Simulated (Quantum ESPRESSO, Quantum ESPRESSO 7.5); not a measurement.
# GaAs, zinc blende or diamond type, strained in the (001) plane: a series in biaxial strain in the plane

Aim: how the results for GaAs, zinc blende or diamond type, strained in the (001) plane change with biaxial strain in the plane.

Main program and level: Quantum ESPRESSO 7.5; plane-wave DFT, PBE, GBRV ultrasoft pseudopotentials.

Report form: the programs' logs are mostly left out.

## Step 1: The structure

Symmetry: F-43m, No. 216, cubic system. Conventional cell: a = 5.750 Å, b = 5.750 Å, c = 5.750 Å, α = 90.00°, β = 90.00°, γ = 90.00°. Nearest to Ga lie 4 As at 2.49 Å. As has 4 Ga at 2.49 Å nearest. Farther neighbours are not listed.

Set-up: The cubic cell is relaxed first; each member is held at its strain in the plane while the axis along [001] relaxes. pwcond (ikind = 0) gives the complex bands along [001] at three points across. Fixed occupations.

Members -2, -1, 0, 1 and 2 took the same steps and show in the table alone.

## Step 2: Relaxing cell and ions of the reference

The bulk crystal is relaxed in cell and atoms; the members are built on its lattice constants.

Input file ref.vc.in:

```
&control
  prefix = 'ref.vc'
  outdir = './out'
  pseudo_dir = './pseudo'
  nstep = 40
  forc_conv_thr = 0.001
  calculation = 'vc-relax'
/
&system
  ibrav = 0
  nat = 4
  ntyp = 2
  ecutwfc = 50
  ecutrho = 250
  occupations = 'fixed'
/
&electrons
  conv_thr = 1e-10
  mixing_beta = 0.6
  electron_maxstep = 120
/
&ions
/
&cell
  press_conv_thr = 0.2
/
ATOMIC_SPECIES
  Ga  69.7230  ga_pbe_v1.4.uspp.F.UPF
  As  74.9216  as_pbe_v1.uspp.F.UPF
CELL_PARAMETERS angstrom
  4.06586399182265 0.00000000000000 0.00000000000000
  0.00000000000000 4.06586399182265 0.00000000000000
  0.00000000000000 0.00000000000000 5.75000000000000
ATOMIC_POSITIONS crystal
  Ga  0.000000000000 0.000000000000 0.000000000000
  As  0.500000000000 0.000000000000 0.250000000000
  Ga  0.500000000000 0.500000000000 0.500000000000
  As  0.000000000000 0.500000000000 0.750000000000
K_POINTS automatic
  6 6 6 0 0 0
```

Launch:

```
$ OMP_NUM_THREADS=1 mpirun -n 4 pw.x -nk 4 -in ref.vc.in > ref.vc.out
```

Wall time 2 min (4 MPI ranks of Arm Neoverse V2, shared host); peak memory 0.47 GiB.

The steps of the relaxation:

```tsv
step	energy less that of the first step (eV)	largest force (eV/Å)	volume (Å³)
1	0.0000	0.0000	95.05
2	0.0000	0.0000	95.01
3	-0.0001	0.0000	94.98
4	-0.0001	0.0000	94.93
5	-0.0002	0.0000	94.88
6	-0.0002	0.0000	94.88
7	-0.0002	0.0000	94.91
8	-0.0001	0.0000	94.91
```

```tsv
cell as run	before	after	change
a (Å)	4.066	4.068	+0.1 %
b (Å)	4.066	4.068	+0.1 %
c (Å)	5.750	5.734	-0.3 %
volume (Å³/atom)	23.76	23.73	-0.2 %
```

The relaxed structure:

```xyz
4
Lattice="4.0685 0.0000 0.0000 0.0000 4.0685 0.0000 0.0000 0.0000 5.7336" Properties=species:S:1:pos:R:3 pbc="T T T"
Ga    0.0000    0.0000    0.0000
As    2.0342    0.0000    1.4334
Ga    2.0342    2.0342    2.8668
As    0.0000    2.0342    4.3002
```

 The last row is no step: it is a fresh SCF in the final cell with a new plane-wave basis, +0 meV from the row before.

Numbers from this step:

```
free energy                    : -12399.3231 eV
valence top, on the run's zero : 6.692 eV
```

## Step 3: Variable-cell relaxation, -4 %

What the set-up leaves free in this member is relaxed.

Input file m0.relax.in:

```
&control
  prefix = 'm0.relax'
  outdir = './out'
  pseudo_dir = './pseudo'
  nstep = 40
  forc_conv_thr = 0.001
  calculation = 'vc-relax'
/
&system
  ibrav = 0
  nat = 4
  ntyp = 2
  ecutwfc = 50
  ecutrho = 250
  occupations = 'fixed'
/
&electrons
  conv_thr = 1e-10
  mixing_beta = 0.6
  electron_maxstep = 120
/
&ions
/
&cell
  cell_dofree = 'z'
  press_conv_thr = 0.3
/
ATOMIC_SPECIES
  Ga  69.7230  ga_pbe_v1.4.uspp.F.UPF
  As  74.9216  as_pbe_v1.uspp.F.UPF
CELL_PARAMETERS angstrom
  3.90574076448000 0.00000000000000 0.00000000000000
  0.00000000000000 3.90574076448000 0.00000000000000
  0.00000000000000 0.00000000000000 5.73360483900000
ATOMIC_POSITIONS crystal
  Ga  0.000000000000 0.000000000000 0.000000000000
  As  0.500000000000 0.000000000000 0.250000001500
  Ga  0.500000000000 0.500000000000 0.500000000000
  As  0.000000000000 0.500000000000 0.749999998500
K_POINTS automatic
  6 6 6 0 0 0
```

Launch:

```
$ OMP_NUM_THREADS=1 mpirun -n 4 pw.x -nk 4 -in m0.relax.in > m0.relax.out
```

The job ended after 1.7 min (4 MPI ranks; peak memory 0.46 GiB).

Step by step:

```tsv
step	energy less that of the first step (eV)	largest force (eV/Å)	volume (Å³)
1	0.0000	0.0000	87.47
2	-0.0155	0.0000	88.11
3	-0.0312	0.0000	89.08
4	-0.0382	0.0000	90.28
5	-0.0382	0.0000	90.32
6	-0.0422	0.0000	90.32
```

```tsv
conventional cell, symmetrised	before	after	change
a (Å)	3.906	3.906	-0.0 %
b (Å)	3.906	3.906	-0.0 %
c (Å)	5.734	5.921	+3.3 %
volume (Å³/atom)	21.87	22.58	+3.3 %
```

The relaxed structure:

```xyz
4
Lattice="3.9057 0.0000 0.0000 0.0000 3.9057 0.0000 0.0000 0.0000 5.9210" Properties=species:S:1:pos:R:3 pbc="T T T"
Ga    0.0000    0.0000    0.0000
As    1.9529    0.0000    1.4803
Ga    1.9529    1.9529    2.9605
As    0.0000    1.9529    4.4408
```

 The last row is no step: it is a fresh SCF in the final cell with a new plane-wave basis, -4 meV from the row before.

Numbers from this step:

| Item | Value |
| --- | --- |
| free energy | -12399.2066 eV |
| valence top, on the run's zero | 7.443 eV |

## Step 4: Ground state, -4 %

The self-consistent run of this member.

Input file m0.scf.in:

```
&control
  prefix = 'm0.scf'
  outdir = './out'
  pseudo_dir = './pseudo'
  calculation = 'scf'
  tprnfor = .true.
/
&system
  ibrav = 0
  nat = 4
  ntyp = 2
  ecutwfc = 40
  ecutrho = 200
  occupations = 'fixed'
  nbnd = 28
/
&electrons
  conv_thr = 1e-09
  mixing_beta = 0.6
  electron_maxstep = 120
/
ATOMIC_SPECIES
  Ga  69.7230  ga_pbe_v1.4.uspp.F.UPF
  As  74.9216  as_pbe_v1.uspp.F.UPF
CELL_PARAMETERS angstrom
  3.90574076400000 0.00000000000000 0.00000000000000
  0.00000000000000 3.90574076400000 0.00000000000000
  0.00000000000000 0.00000000000000 5.92103875600000
ATOMIC_POSITIONS crystal
  Ga  0.000000000000 0.000000000000 0.000000000000
  As  0.500000000000 0.000000000000 0.250000001700
  Ga  0.500000000000 0.500000000000 0.500000000000
  As  0.000000000000 0.500000000000 0.749999998300
K_POINTS automatic
  6 6 6 0 0 0
```

Launch:

```
$ OMP_NUM_THREADS=1 mpirun -n 4 pw.x -nk 4 -in m0.scf.in > m0.scf.out
```

It took 15 s on 4 MPI ranks; peak memory 0.37 GiB; 60 s of CPU time.

This step gave:

- free energy: -12399.1320 eV
- valence top, on the run's zero: 7.444 eV
- conduction bottom, on the run's zero: 7.780 eV
- gap by band count: 0.3362 eV

## Step 5: Complex bands with pwcond.x, -4 %

pwcond with ikind = 0 solves for the decaying states at each energy.

Input file m0.cbs.in:

```
&inputcond
  outdir = './out'
  prefixl = 'm0.scf'
  band_file = 'm0.cbs'
  ikind = 0
  ewind = 4.0
  epsproj = 1e-05
  nz1 = 7
  energy0 = 3.0
  denergy = -0.1
/
3
  0.00000000 0.00000000 1.00000000
  0.50000000 0.00000000 1.00000000
  0.50000000 0.50000000 1.00000000
41
```

Launch:

```
$ OMP_NUM_THREADS=1 mpirun -n 4 pwcond.x -in m0.cbs.in > m0.cbs.out
```

The job ended after 2.4 min (4 MPI ranks; peak memory 0.32 GiB; 9.6 min of CPU time).

K across = (0, 0) in the cell's reciprocal vectors; values within 0.0025 1/Å of each other count once, columns are sorted by size at each energy, a dash where no further value was kept. The Im kz of the slowest decaying states by energy, zero at the highest filled level of the SCF mesh:

```tsv
energy (eV)	decay 1 (Å⁻¹)	decay 2 (Å⁻¹)	decay 3 (Å⁻¹)
-1.00	0.816	1.58	1.94
-0.90	0.801	1.58	1.93
-0.70	0.77	1.56	1.91
-0.60	0.753	1.56	1.90
-0.40	0.022	0.72	1.54
-0.30	0.036	0.703	1.54
-0.20	0.042	0.685	1.53
0.00	0.012	0.045	0.648
0.10	0.041	0.092	0.629
0.20	0.034	0.127	0.609
0.40	0.171	0.568	1.49
0.50	0.187	0.545	1.48
0.70	0.211	0.498	1.47
0.80	0.22	0.473	1.46
0.90	0.228	0.446	1.45
1.10	0.24	0.385	1.44
1.20	0.244	0.351	1.43
1.30	0.247	0.312	1.43
1.50	0.21	0.251	1.41
1.60	0.113	0.251	1.40
1.80	0.124	0.25	1.39
1.90	0.074	0.248	1.38
2.00	0.246	1.37	1.65
2.20	0.239	1.36	1.62
2.30	0.234	1.35	1.61
2.40	0.228	1.34	1.60
2.60	0.214	1.33	1.58
2.70	0.027	0.206	1.32
2.90	0.011	0.185	1.30
3.00	0.173	1.30	1.54
```

K across = (1/2, 0) in the cell's reciprocal vectors; values within 0.0025 1/Å of each other count once, columns are sorted by size at each energy, a dash where no further value was kept. Table of Im kz of the slowest decaying states by energy, zero at the highest filled level of the SCF mesh:

```tsv
energy (eV)	decay 1 (Å⁻¹)	decay 2 (Å⁻¹)	decay 3 (Å⁻¹)
-1.00	0.124	1.10	1.94
-0.80	0.135	0.441	1.08
-0.60	0.14	0.535	1.05
-0.40	0.142	0.583	1.03
-0.20	0.139	0.612	1.00
0.00	0.132	0.63	0.98
0.10	0.127	0.636	0.967
0.30	0.113	0.645	0.941
0.50	0.09	0.649	0.915
0.70	0.047	0.649	0.888
0.90	0.647	0.86	1.79
1.10	0.642	0.831	1.78
1.30	0.635	0.802	1.76
1.50	0.626	0.771	1.74
1.70	0.616	0.739	1.73
1.90	0.603	0.705	1.71
2.00	0.597	0.688	1.70
2.20	0.582	0.651	1.69
2.40	0.565	0.612	1.67
2.60	0.547	0.569	1.65
2.80	0.52	0.527	1.63
3.00	0.087	0.463	0.505
```

K across = (1/2, 1/2) in the cell's reciprocal vectors; values within 0.0025 1/Å of each other count once, columns are sorted by size at each energy, a dash where no further value was kept. The Im kz of the slowest decaying states by energy, zero at the highest filled level of the SCF mesh:

```tsv
energy (eV)	decay 1 (Å⁻¹)	decay 2 (Å⁻¹)	decay 3 (Å⁻¹)
-1.00	0.296	0.303	1.87
-0.80	0.292	0.298	1.86
-0.60	0.287	0.29	1.85
-0.40	0.278	1.84	1.99
-0.20	0.268	1.83	1.97
0.00	0.252	0.255	1.82
0.10	0.244	0.248	1.82
0.30	0.224	0.23	1.81
0.50	0.2	0.21	1.80
0.70	0.171	0.185	1.78
0.90	0.132	0.153	1.77
1.10	0.071	0.11	1.76
1.30	1.75	1.85	1.95
1.50	1.74	1.84	1.94
1.70	1.73	1.82	1.93
1.90	1.72	1.80	1.91
2.00	1.71	1.79	1.90
2.20	1.70	1.78	1.89
2.40	1.69	1.76	1.87
2.60	1.67	1.75	1.86
2.80	1.66	1.73	1.84
3.00	1.65	1.71	1.83
```

## Step 6: Relaxing cell and ions, -3 %

Input file m1.relax.in:

```
&control
  prefix = 'm1.relax'
  outdir = './out'
  pseudo_dir = './pseudo'
  nstep = 40
  forc_conv_thr = 0.001
  calculation = 'vc-relax'
/
&system
  ibrav = 0
  nat = 4
  ntyp = 2
  ecutwfc = 50
  ecutrho = 250
  occupations = 'fixed'
/
&electrons
  conv_thr = 1e-10
  mixing_beta = 0.6
  electron_maxstep = 120
/
&ions
/
&cell
  cell_dofree = 'z'
  press_conv_thr = 0.3
/
ATOMIC_SPECIES
  Ga  69.7230  ga_pbe_v1.4.uspp.F.UPF
  As  74.9216  as_pbe_v1.uspp.F.UPF
CELL_PARAMETERS angstrom
  3.94642556411000 0.00000000000000 0.00000000000000
  0.00000000000000 3.94642556411000 0.00000000000000
  0.00000000000000 0.00000000000000 5.73360483900000
ATOMIC_POSITIONS crystal
  Ga  0.000000000000 0.000000000000 0.000000000000
  As  0.500000000000 0.000000000000 0.250000001500
  Ga  0.500000000000 0.500000000000 0.500000000000
  As  0.000000000000 0.500000000000 0.749999998500
K_POINTS automatic
  6 6 6 0 0 0
```

Launch:

```
$ OMP_NUM_THREADS=1 mpirun -n 4 pw.x -nk 4 -in m1.relax.in > m1.relax.out
```

Run time: 1.7 min. Hardware: 4 MPI ranks; peak memory 0.46 GiB.

The steps of the relaxation:

```tsv
step	energy less that of the first step (eV)	largest force (eV/Å)	volume (Å³)
1	0.0000	0.0000	89.30
2	-0.0079	0.0000	89.76
3	-0.0162	0.0000	90.46
4	-0.0208	0.0000	91.47
5	-0.0208	0.0000	91.49
6	-0.0236	0.0000	91.49
```

```tsv
conventional cell, symmetrised	before	after	change
a (Å)	3.946	3.946	-0.0 %
b (Å)	3.946	3.946	-0.0 %
c (Å)	5.734	5.875	+2.5 %
volume (Å³/atom)	22.32	22.87	+2.5 %
```

The relaxed structure:

```cif
data_structure
_symmetry_space_group_name_H-M 'P 1'
_symmetry_Int_Tables_number 1
_cell_length_a 3.9464
_cell_length_b 3.9464
_cell_length_c 5.8747
_cell_angle_alpha 90.000
_cell_angle_beta 90.000
_cell_angle_gamma 90.000
_cell_volume 91.49
loop_
_atom_site_label
_atom_site_type_symbol
_atom_site_fract_x
_atom_site_fract_y
_atom_site_fract_z
_atom_site_occupancy
Ga1 Ga 0.00000 0.00000 0.00000 1
As2 As 0.50000 0.00000 0.25000 1
Ga3 Ga 0.50000 0.50000 0.50000 1
As4 As 0.00000 0.50000 0.75000 1
```

 The last row is no step: it is a fresh SCF in the final cell with a new plane-wave basis, -3 meV from the row before.

This step gave:

```
free energy                    : -12399.2581 eV
valence top, on the run's zero : 7.237 eV
```

## Step 7: SCF with pw.x, -3 %

Input file m1.scf.in:

```
&control
  prefix = 'm1.scf'
  outdir = './out'
  pseudo_dir = './pseudo'
  calculation = 'scf'
  tprnfor = .true.
/
&system
  ibrav = 0
  nat = 4
  ntyp = 2
  ecutwfc = 40
  ecutrho = 200
  occupations = 'fixed'
  nbnd = 28
/
&electrons
  conv_thr = 1e-09
  mixing_beta = 0.6
  electron_maxstep = 120
/
ATOMIC_SPECIES
  Ga  69.7230  ga_pbe_v1.4.uspp.F.UPF
  As  74.9216  as_pbe_v1.uspp.F.UPF
CELL_PARAMETERS angstrom
  3.94642556400000 0.00000000000000 0.00000000000000
  0.00000000000000 3.94642556400000 0.00000000000000
  0.00000000000000 0.00000000000000 5.87470414400000
ATOMIC_POSITIONS crystal
  Ga  0.000000000000 0.000000000000 0.000000000000
  As  0.500000000000 0.000000000000 0.249999999200
  Ga  0.500000000000 0.500000000000 0.500000000000
  As  0.000000000000 0.500000000000 0.750000000800
K_POINTS automatic
  6 6 6 0 0 0
```

Launch:

```
$ OMP_NUM_THREADS=1 mpirun -n 4 pw.x -nk 4 -in m1.scf.in > m1.scf.out
```

It took 14 s on 4 MPI ranks; peak memory 0.37 GiB; 55 s of CPU time.

Read from the output:

```
free energy                          : -12399.1836 eV
valence top, on the run's zero       : 7.238 eV
conduction bottom, on the run's zero : 7.540 eV
gap by band count                    : 0.3019 eV
```

## Step 8: Complex bands with pwcond.x, -3 %

m1.cbs.in, as its differences from the input of step 5:

```diff
@@ -2,4 +2,4 @@
   outdir = './out'
-  prefixl = 'm0.scf'
-  band_file = 'm0.cbs'
+  prefixl = 'm1.scf'
+  band_file = 'm1.cbs'
   ikind = 0
```

Launch:

```
$ OMP_NUM_THREADS=1 mpirun -n 4 pwcond.x -in m1.cbs.in > m1.cbs.out
```

Run time: 2.4 min. Hardware: 4 MPI ranks; peak memory 0.31 GiB; 9.4 min of CPU time.

K across = (0, 0) in the cell's reciprocal vectors; values within 0.0025 1/Å of each other count once, columns are sorted by size at each energy, a dash where no further value was kept. Im kz of the slowest decaying states against energy, zero at the highest filled level of the SCF mesh:

```tsv
energy (eV)	decay 1 (Å⁻¹)	decay 2 (Å⁻¹)	decay 3 (Å⁻¹)
-1.00	0.802	1.56	1.92
-0.90	0.786	1.56	1.91
-0.80	0.771	1.55	1.90
-0.70	0.755	1.54	1.89
-0.60	0.739	1.54	1.88
-0.50	0.722	1.53	1.87
-0.40	0.705	1.52	1.86
-0.20	0.029	0.67	1.51
-0.10	0.035	0.652	1.50
0.00	0.012	0.037	0.633
0.10	0.034	0.093	0.614
0.20	0.027	0.128	0.594
0.30	0.154	0.573	1.48
0.40	0.173	0.551	1.47
0.50	0.189	0.529	1.46
0.60	0.203	0.506	1.46
0.70	0.214	0.481	1.45
0.80	0.223	0.455	1.44
0.90	0.231	0.427	1.43
1.10	0.243	0.365	1.42
1.20	0.248	0.329	1.41
1.30	0.251	0.288	1.40
1.40	0.239	0.253	1.40
1.50	0.174	0.255	1.39
1.60	0.024	0.256	1.38
1.70	0.112	0.256	1.37
1.80	0.084	0.255	1.37
1.90	0.253	1.36	1.63
2.00	0.251	1.35	1.62
2.10	0.248	1.34	1.61
2.20	0.244	1.34	1.60
2.40	0.234	1.32	1.58
2.50	0.228	1.31	1.57
2.60	0.019	0.221	1.30
2.70	0.039	0.213	1.30
2.80	0.039	0.203	1.29
2.90	0.021	0.193	1.28
3.00	0.181	1.27	1.52
```

## Step 9: Relaxing cell and ions, 3 %

Input file m7.relax.in:

```
&control
  prefix = 'm7.relax'
  outdir = './out'
  pseudo_dir = './pseudo'
  nstep = 40
  forc_conv_thr = 0.001
  calculation = 'vc-relax'
/
&system
  ibrav = 0
  nat = 4
  ntyp = 2
  ecutwfc = 50
  ecutrho = 250
  occupations = 'fixed'
/
&electrons
  conv_thr = 1e-10
  mixing_beta = 0.6
  electron_maxstep = 120
/
&ions
/
&cell
  cell_dofree = 'z'
  press_conv_thr = 0.3
/
ATOMIC_SPECIES
  Ga  69.7230  ga_pbe_v1.4.uspp.F.UPF
  As  74.9216  as_pbe_v1.uspp.F.UPF
CELL_PARAMETERS angstrom
  4.19053436189000 0.00000000000000 0.00000000000000
  0.00000000000000 4.19053436189000 0.00000000000000
  0.00000000000000 0.00000000000000 5.73360483900000
ATOMIC_POSITIONS crystal
  Ga  0.000000000000 0.000000000000 0.000000000000
  As  0.500000000000 0.000000000000 0.250000001500
  Ga  0.500000000000 0.500000000000 0.500000000000
  As  0.000000000000 0.500000000000 0.749999998500
K_POINTS automatic
  6 6 6 0 0 0
```

Launch:

```
$ OMP_NUM_THREADS=1 mpirun -n 4 pw.x -nk 4 -in m7.relax.in > m7.relax.out
```

Elapsed: 2.1 min, on 4 MPI ranks; peak memory 0.48 GiB; 8.2 min of CPU time.

The steps of the relaxation:

```tsv
step	energy less that of the first step (eV)	largest force (eV/Å)	volume (Å³)
1	0.0000	0.0000	100.69
2	-0.0043	0.0000	100.33
3	-0.0082	0.0000	99.94
4	-0.0127	0.0000	99.35
5	-0.0159	0.0000	98.47
6	-0.0161	0.0000	98.20
7	-0.0143	0.0000	98.20
```

```tsv
conventional cell, symmetrised	before	after	change
a (Å)	4.191	4.191	+0.0 %
b (Å)	4.191	4.191	+0.0 %
c (Å)	5.734	5.592	-2.5 %
volume (Å³/atom)	25.17	24.55	-2.5 %
```

Final coordinates:

```xyz
4
Lattice="4.1905 0.0000 0.0000 0.0000 4.1905 0.0000 0.0000 0.0000 5.5923" Properties=species:S:1:pos:R:3 pbc="T T T"
Ga    0.0000    0.0000    0.0000
As    2.0953    0.0000    1.3981
Ga    2.0953    2.0953    2.7961
As    0.0000    2.0953    4.1942
```

 The last row is no step: it is a fresh SCF in the final cell with a new plane-wave basis, +2 meV from the row before.

This step gave:

```
free energy                    : -12399.2765 eV
valence top, on the run's zero : 6.180 eV
```

## Step 10: Self-consistent run, 3 %

Input file m7.scf.in:

```
&control
  prefix = 'm7.scf'
  outdir = './out'
  pseudo_dir = './pseudo'
  calculation = 'scf'
  tprnfor = .true.
/
&system
  ibrav = 0
  nat = 4
  ntyp = 2
  ecutwfc = 40
  ecutrho = 200
  occupations = 'fixed'
  nbnd = 28
/
&electrons
  conv_thr = 1e-09
  mixing_beta = 0.6
  electron_maxstep = 120
/
ATOMIC_SPECIES
  Ga  69.7230  ga_pbe_v1.4.uspp.F.UPF
  As  74.9216  as_pbe_v1.uspp.F.UPF
CELL_PARAMETERS angstrom
  4.19053436200000 0.00000000000000 0.00000000000000
  0.00000000000000 4.19053436200000 0.00000000000000
  0.00000000000000 0.00000000000000 5.59225489200000
ATOMIC_POSITIONS crystal
  Ga  0.000000000000 0.000000000000 0.000000000000
  As  0.500000000000 0.000000000000 0.249999999700
  Ga  0.500000000000 0.500000000000 0.500000000000
  As  0.000000000000 0.500000000000 0.750000000300
K_POINTS automatic
  6 6 6 0 0 0
```

Launch:

```
$ OMP_NUM_THREADS=1 mpirun -n 4 pw.x -nk 4 -in m7.scf.in > m7.scf.out
```

Wall time 15 s (4 MPI ranks); peak memory 0.38 GiB; 60 s of CPU time.

This step gave:

```
free energy                          : -12399.2025 eV
conduction bottom, on the run's zero : 6.461 eV
gap by band count                    : 0.2808 eV
```

## Step 11: Complex band structure, 3 %

m7.cbs.in, as its differences from the input of step 8:

```diff
@@ -2,4 +2,4 @@
   outdir = './out'
-  prefixl = 'm1.scf'
-  band_file = 'm1.cbs'
+  prefixl = 'm7.scf'
+  band_file = 'm7.cbs'
   ikind = 0
```

Launch:

```
$ OMP_NUM_THREADS=1 mpirun -n 4 pwcond.x -in m7.cbs.in > m7.cbs.out
```

The job ended after 2.6 min (4 MPI ranks; peak memory 0.31 GiB; 11 min of CPU time).

(Part 1 of 2 ends here.)

[Logs are printed without paths, hosts, clocks, repeated set-up lines and the standing remarks that a program may print on its own settings, such as how far it seeks lower states.]

[Hosts, paths, dates, database ids (printed as entryN), source tags and the programs' standing remarks are cut or masked in the printed files.]

[Maps of the electrostatic potential energy from the unnamed code leave out the sawtooth potential of an applied field or a dipole correction, so their vacuum need not be flat; planar profiles and work functions include it.]
